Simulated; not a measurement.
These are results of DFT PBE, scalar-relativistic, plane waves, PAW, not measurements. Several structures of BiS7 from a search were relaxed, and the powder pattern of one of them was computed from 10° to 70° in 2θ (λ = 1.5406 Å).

Cu Kα1 powder pattern (kinematic, no thermal factors).
```json
{"2θ (°)": "15.53", "relative intensity": "60"}
{"2θ (°)": "15.64", "relative intensity": "8"}
{"2θ (°)": "22.03", "relative intensity": "25"}
{"2θ (°)": "22.11", "relative intensity": "100"}
{"2θ (°)": "27.13", "relative intensity": "12"}
{"2θ (°)": "31.35", "relative intensity": "33"}
{"2θ (°)": "31.58", "relative intensity": "36"}
{"2θ (°)": "35.16", "relative intensity": "52"}
{"2θ (°)": "35.22", "relative intensity": "35"}
{"2θ (°)": "35.37", "relative intensity": "18"}
{"2θ (°)": "38.70", "relative intensity": "12"}
{"2θ (°)": "38.84", "relative intensity": "13"}
{"2θ (°)": "44.93", "relative intensity": "6"}
{"2θ (°)": "45.10", "relative intensity": "24"}
{"2θ (°)": "47.82", "relative intensity": "5"}
{"2θ (°)": "47.86", "relative intensity": "28"}
{"2θ (°)": "47.98", "relative intensity": "43"}
{"2θ (°)": "50.58", "relative intensity": "8"}
{"2θ (°)": "50.62", "relative intensity": "10"}
{"2θ (°)": "50.93", "relative intensity": "11"}
{"2θ (°)": "53.27", "relative intensity": "6"}
{"2θ (°)": "53.57", "relative intensity": "2"}
{"2θ (°)": "55.95", "relative intensity": "6"}
{"2θ (°)": "58.30", "relative intensity": "10"}
{"2θ (°)": "58.44", "relative intensity": "5"}
{"2θ (°)": "58.61", "relative intensity": "8"}
{"2θ (°)": "60.76", "relative intensity": "5"}
{"2θ (°)": "60.86", "relative intensity": "9"}
{"2θ (°)": "61.03", "relative intensity": "4"}
{"2θ (°)": "65.42", "relative intensity": "7"}
{"2θ (°)": "65.94", "relative intensity": "4"}
{"2θ (°)": "67.70", "relative intensity": "3"}
{"2θ (°)": "67.73", "relative intensity": "2"}
{"2θ (°)": "67.83", "relative intensity": "13"}
{"2θ (°)": "67.99", "relative intensity": "10"}
{"2θ (°)": "68.21", "relative intensity": "3"}
{"2θ (°)": "69.94", "relative intensity": "1"}
{"2θ (°)": "69.97", "relative intensity": "9"}
```

Question: Which structure gives it?
A.

```
Bi S
1.0
     5.70198    0.00000    0.00000
     0.00000    5.70198    0.00000
     0.00000    0.00000    5.66165
Bi S
1 7
Direct
  0.00000 0.00000 0.50000
  0.54809 0.24559 0.00000
  0.45191 0.75441 0.00000
  0.75441 0.54809 0.00000
  0.24559 0.45191 0.00000
  0.00000 0.50000 0.50000
  0.50000 0.00000 0.50000
  0.00000 0.00000 0.00000
```

B.

```
Bi S
1.0
     6.46130    0.00000    0.00000
     1.15201    6.56479    0.00000
     1.53038    1.65720    6.47640
Bi S
1 7
Direct
  0.46059 0.50233 0.52079
  0.28986 0.97406 0.61098
  0.89212 0.56507 0.40915
  0.46637 0.37842 0.91646
  0.56641 0.10482 0.48135
  0.02209 0.45181 0.66179
  0.53351 0.65073 0.96549
  0.26906 0.87276 0.93401
```

C.

```
Bi S
1.0
     3.52230    2.03360    4.78893
    -3.52230    2.03360    4.78893
     0.00000   -4.06720    4.78893
Bi S
1 7
Direct
  0.50000 0.50000 0.50000
  0.02894 0.65835 0.46121
  0.46121 0.02894 0.65835
  0.65835 0.46121 0.02894
  0.97106 0.34165 0.53879
  0.53879 0.97106 0.34165
  0.34165 0.53879 0.97106
  0.00000 0.00000 0.00000
```

Answer: A. Its strongest line, at 2θ = 22.11°, has d = λ/(2 sin θ) = 4.018 Å and is the (1 0 1) reflection of the conventional P4/m cell with a = 5.702 Å, c = 5.662 Å. The others have their strongest lines at 14.2° (P1); 15.8° (R-3). In energy it lies 330 meV/atom above the lowest of those shown.

These are computed cells and needn't be stable.

Time and hardware: 3 of the runs behind this (PBE cell relaxation; inputs of 8 atoms) took 99 s to 7.7 min of wall time each, on 1 to 4 threads of Intel Xeon at 2.7 GHz. Launch command of the longest: `dft run input.yaml --threads 4 --pin off --max-ram 10240MiB --backend cpu --events-out ev --progress --plain --runs-dir out`. The hosts were shared, so the times are rough. The program was a development build.
